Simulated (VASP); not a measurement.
# MoS₂: self-consistent run

MoS₂, P3m1 (no. 156), 6 atoms in the cell. PBE with D4; PAW potentials Mo_sv, S (PBE set).

The cell is changed on purpose: last atom moved by 0.05 Å along z, cell strained by -1.0% along z.

What the run is for: forces.

## Input

INCAR:
```
ALGO = Normal ; EDIFF = 1E-8
EFERMI = MIDGAP ; ENCUT = 690
GGA = PE ; GGA_COMPAT = F
ISIF = 2 ; ISMEAR = 0
IVDW = 13 ; LASPH = T
LCHARG = F ; LREAL = F
LWAVE = F ; NBANDS = 54
NELM = 120 ; PREC = Accurate
SIGMA = 0.03
```

KPOINTS:
```
Automatic mesh
0
Gamma
  13 13 3
  0 0 0
```

POSCAR:
```
MoS2
1.0
    3.1690000000      0.0000000000      0.0000000000
   -1.5845000000      2.7444345046      0.0000000000
    0.0000000000      0.0000000000     12.2007600000
Mo S
2 4
Direct
    0.6666666700      0.3333333300      0.7500000000
    0.3333333300      0.6666666700      0.2500000000
    0.6666666700      0.3333333300      0.3770000000
    0.3333333300      0.6666666700      0.8770000000
    0.6666666700      0.3333333300      0.1230000000
    0.3333333300      0.6666666700      0.6270571200
```

Commands:
```
cat potpaw_PBE.64/Mo_sv/POTCAR potpaw_PBE.64/S/POTCAR > POTCAR
mpirun -np 1 vasp_std > vasp.out
```

## Result

- Pressure (GPa): 1.21
- Gap on the mesh (eV): 0.898
- Fermi level (eV): 8.180

Levels at the zone centre (eV from the valence top there):

| 1 | 2 | 3 |
|---|---|---|
| -1.118 | 0.000 | 1.979 |

The largest force is 1.110 eV/A.

VASP 6.6.1 took 1241 s on 1 core (AMD EPYC 7R43 (Zen 3)), a shared host.
